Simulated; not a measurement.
In2SbAs and its competing phases

These are results of DFT PBE, scalar-relativistic, plane waves, PAW, not measurements. All cells share a 420 eV cutoff and Γ-centred k meshes spaced at most about 0.3 Å⁻¹ (about 0.25 or finer for metals, 2π included). No spin polarisation.

Energies over the elements count from the elements' standard structures at the same level, with no fitted energy shifts.

All energies are static (0 K, no zero-point motion). These runs have no spin–orbit coupling, which can matter for Sb. The reference form of As is held partly by dispersion forces, which this level lacks.

The competitors are the elements and 9 reference phases of this chemical system (from databases or known types, among them In2Sb, In2SbAs, In3As, In3Sb, In5Sb3, InAs, InSb, InSb3), relaxed at the same level; other known phases may be missing.

The candidate was reached from: As/Sb ordered on a cell of InSb.

```cif
data_structure
_symmetry_space_group_name_H-M 'P 1'
_symmetry_Int_Tables_number 1
_cell_length_a 5.7168
_cell_length_b 5.8955
_cell_length_c 3.0922
_cell_angle_alpha 90.000
_cell_angle_beta 90.000
_cell_angle_gamma 90.000
_cell_volume 104.22
loop_
_atom_site_label
_atom_site_type_symbol
_atom_site_fract_x
_atom_site_fract_y
_atom_site_fract_z
_atom_site_occupancy
In1 In 0.00000 0.00000 0.33626 1
In2 In 0.50000 0.00000 0.85965 1
Sb1 Sb 0.00000 0.50000 0.58491 1
As1 As 0.50000 0.50000 0.71917 1
```

Question: Is it stable, and against what?

Answer: Not stable. Its formation energy is 0.069 eV/atom. The lowest competing mixture at this composition is this:

```
phase      space group  source  share of atoms  ΔE_f (eV/atom)
 InAs  F-43m (No. 216)     COD          0.5000          -0.244
 InSb  F-43m (No. 216)     COD          0.5000          -0.128
```

The mixture lies at -0.186 eV/atom, and the candidate lies 0.26 eV/atom above it. The candidate matches no cell in the subsets of the Crystallography Open Database and the Materials Project at hand. A phase this far over the hull is unlikely to be made.
